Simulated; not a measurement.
The elements of this relaxed trial crystal are hidden behind letters.

```
lattice vectors (Å)
   2.7643    1.5959    1.8984
  -2.7643    1.5959    1.8984
   0.0000   -3.1919    1.8984
fractional positions
X 0.5964 0.5964 0.5964
Z 0.0529 0.4563 0.4563
Z 0.4563 0.0529 0.4563
Z 0.4563 0.4563 0.0529
Q 0.9379 0.9379 0.9379
```

Method: DFT PBE, scalar-relativistic, plane waves, PAW. Settings of the last relaxation (5-atom cell): 420 eV, 6×6×6 k points, Gaussian smearing of 0.02 eV, no spin polarisation.

```
Space group                              : R3m (No. 160)
Conventional cell                        : a = 5.529 Å, c = 5.695 Å
Volume per atom                          : 10.05 Å³
Density                                  : 6.63 g/cm³
Energy over the elements                 : −0.907 eV/atom
Gap on the 6×6×6 mesh of the 5-atom cell : 3.70 eV
```

Energies are uncorrected and count from the elements' standard states at the same level.

**Question.** X is a d-block element of period 6, Z is an s-block element of period 1 and Q is a p-block element of period 2. Which elements are they?

**Answer.** X = Hf, Z = H, Q = F, so the formula is HfH3F. Density times volume gives a mean mass of 6.63 × 10.05/1.6605 = 40.1 u per atom, and this set has 40.1 u. Hf has 6 H at 1.93–2.03 Å and 1 F at 1.95 Å; H has 2 Hf at 1.93–2.03 Å and 2 H at 2.23 Å; F is surrounded by 1 Hf at 1.95 Å. Other sets within the hints have nearly the same mass, so mass alone doesn't settle it; this one was computed.

These runs have no spin–orbit coupling, which can matter for Hf. Kohn–Sham gaps at this level usually fall short of measured ones. Symmetry constrained the relaxation, so the result can be a saddle point. Another cell of the same search, in Cmcm, lies 160 meV/atom lower, so this cell isn't the stable form at this level.

Cost: 3 of the runs behind this (PBE cell relaxation; inputs of 5 to 10 atoms) needed 24 s to 19 min of wall time each, on one thread of AMD EPYC 7R43 (Zen 3). Launch command: `dft run input.yaml --threads 1 --pin off --max-ram 2560MiB --backend cpu --events-out ev --progress --plain --runs-dir out`. The hosts were shared with other jobs. The program was a development build.
